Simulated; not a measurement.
input.yaml

```yaml
crystal:
  lattice:
    - [5.0630214591, 0.0, 0.0]
    - [-2.5315107296, 4.3847052035, 0.0]
    - [0.0, 0.0, 3.1801232713]
  atoms:
    - { symbol: Sc, position: [1.0, 1.0, 0.0] }
    - { symbol: Sc, position: [0.3333333333, 0.6666666667, 0.5] }
    - { symbol: Sc, position: [0.6666666667, 0.3333333333, 0.5] }
hamiltonian:
  xc: pbesol
  pseudopotentials:
    kind: paw
    paw:
      Sc: "pseudopotentials/Sc.paw"
basis:
  ecutwfc: 420
  fft_grid_basis: typed
kpoints:
  mp_grid: { grid: [8, 8, 11], shift: [0, 0, 0] }
magnetization:
  spin_polarized: false
scf:
  occupations: { method: fermi_dirac, width: 0.1 }
  lower_state_search: "off"
output:
  stress: true
```

and its output:

```
Warning: the record states the generating functional pbe (its physics header spells it `PBE`), which answers neither for hamiltonian.xc's functional nor for the pbesol family's — results may be inconsistent (PPs are generated against a specific XC)
Engine: dft, aarch64-unknown-linux-gnu
Pseudopotentials: kind: paw
Pseudopotential: Sc, paw, valence charge 11, recommended cutoff 420 eV (normal) 
Functional definition: PBEsol
  exchange = pbesol_x
  correlation = pbesol_c
Crystal: 3 atoms, lattice volume = 70.598 Å³
Basis set: ecut = 420 eV, 1361 PW (Γ)
Bands: 21, of which v1, the nominal top of the filled ones, is band 17 counted from 1 (16 counted from 0)
Symmetry: 24 space group operations
Space group: P6/mmm (ITA 191), of the structure as read, at distance tolerance 4.1e-5 Å
k-points: 60 of 704
Non-local potential: Sc, projectors of the file, l = 0: 3, l = 1: 2, l = 2: 3, l = 3: 1
PAW form: soft (Blöchl's): semilocal exchange-correlation on the pseudo side does not see the compensation charge
PAW frozen core: Sc, regenerated for the run's functional, and the local potential with it (the file was generated under x = pbe(κ = 0.804, μ = 0.2195149727645171), c = pbe(β = 0.06672455060314922))
PAW one-centre angular grid: Sc, 590 points (default); XC on 64 Gauss nodes
Initial density: superposition of atomic densities (neutral atoms: chi_scale 0, normalization atom), corrected by the library's trained network
Initial wavefunctions: pseudopotential atomic-orbital guess
Functional: x = pbesol(κ = 0.804, μ = 0.12345679012345678), c = pbesol(β = 0.046)
SCF iter   1: F=—  HF=-6334.033929 eV  |F-HF|=—  |Δ(HF+E_count)|=         —  Δρ=4.77e-3  dr2=1.60e-2  ethr=1.77e-3  ⟨swp⟩=3.9  Hψ=4606  notcnv=0
SCF iter   2: F=—  HF=-6334.030651 eV  |F-HF|=—  |Δ(HF+E_count)|=   3.28e-3  Δρ=2.43e-3  dr2=4.59e-3  ethr=4.84e-5  ⟨swp⟩=2.2  Hψ=2075  notcnv=0
SCF iter   3: F=—  HF=-6334.029950 eV  |F-HF|=—  |Δ(HF+E_count)|=   7.00e-4  Δρ=3.07e-4  dr2=1.27e-4  ethr=1.39e-5  ⟨swp⟩=2.6  Hψ=2087  notcnv=0
SCF iter   4: F=—  HF=-6334.029952 eV  |F-HF|=—  |Δ(HF+E_count)|=   1.54e-6  Δρ=1.77e-4  dr2=7.07e-5  ethr=3.85e-7  ⟨swp⟩=2.0  Hψ=1601  notcnv=0
SCF iter   5: F=—  HF=-6334.029941 eV  |F-HF|=—  |Δ(HF+E_count)|=   1.09e-5  Δρ=1.76e-5  dr2=1.42e-7  ethr=2.14e-7  ⟨swp⟩=2.0  Hψ=1489  notcnv=0
SCF iter   6: F=-6334.029941 eV  HF=-6334.029941 eV  |F-HF|=3.19e-10  |Δ(HF+E_count)|=   4.98e-8  Δρ=4.02e-6  dr2=1.05e-8  ethr=3.03e-10  ⟨swp⟩=3.6  Hψ=3647  notcnv=0
SCF 1 converged in 6 iterations: F = -6334.029941 eV  dr2 = 1.05e-8
SCF converged after 6 iterations
Free energy (F): -6334.029941 eV
Harris-Foulkes:  -6334.029941 eV  (|F-HF|=3.19e-10)
Internal energy: -6333.842580 eV  (E = F + TS)
E sigma→0 (E₀):  -6333.936261 eV
Entropy (-TS):   -0.187361 eV (-62.454 meV/atom)
Fermi energy:    9.633605 eV
--- Per-component energies (eV) ---
  E_band       = -486.824710
  E_kinetic    = 782.379455
  E_local      = -2481.780276  (includes V_loc(G=0)·N_el)
  E_nonlocal   = 253.990516
  E_hartree    = 846.016828
  E_xc         = -309.520471
  E_vxc        = -384.986073  (∫ρ·V_xc dr)
  E_paw        = -2796.535756  (= ΣΔE_a)
  E_vpaw       = -348.459002  (= ΣTr[D̂ρ^β])
  E_aug_tail   = 0.000032  (compensation charges beyond the density's cutoff)
  E_ewald      = -2628.779984
  E_core_change = 0.387075  (= ΣΔE_core)
  E_smearing   = -0.187361  (= −TS)
  E_closure    = 0.000000  (closes the sum)
  Σ components = -6334.029941   (vs F -6334.029941, Δ=0.00e0)
--- Stress (GPa, compression-positive) ---
       -0.039123       0.000000      -0.000000
        0.000000      -0.039123      -0.000000
       -0.000000      -0.000000      -0.010355
  P = ⅓ Tr σ = -0.0295 GPa (-0.295 kbar)
```

Timing: the PBEsol equation of state behind this (3 atoms in its input) took 2 s (wall time) on 2 threads (processor not recorded). The program was a development build.
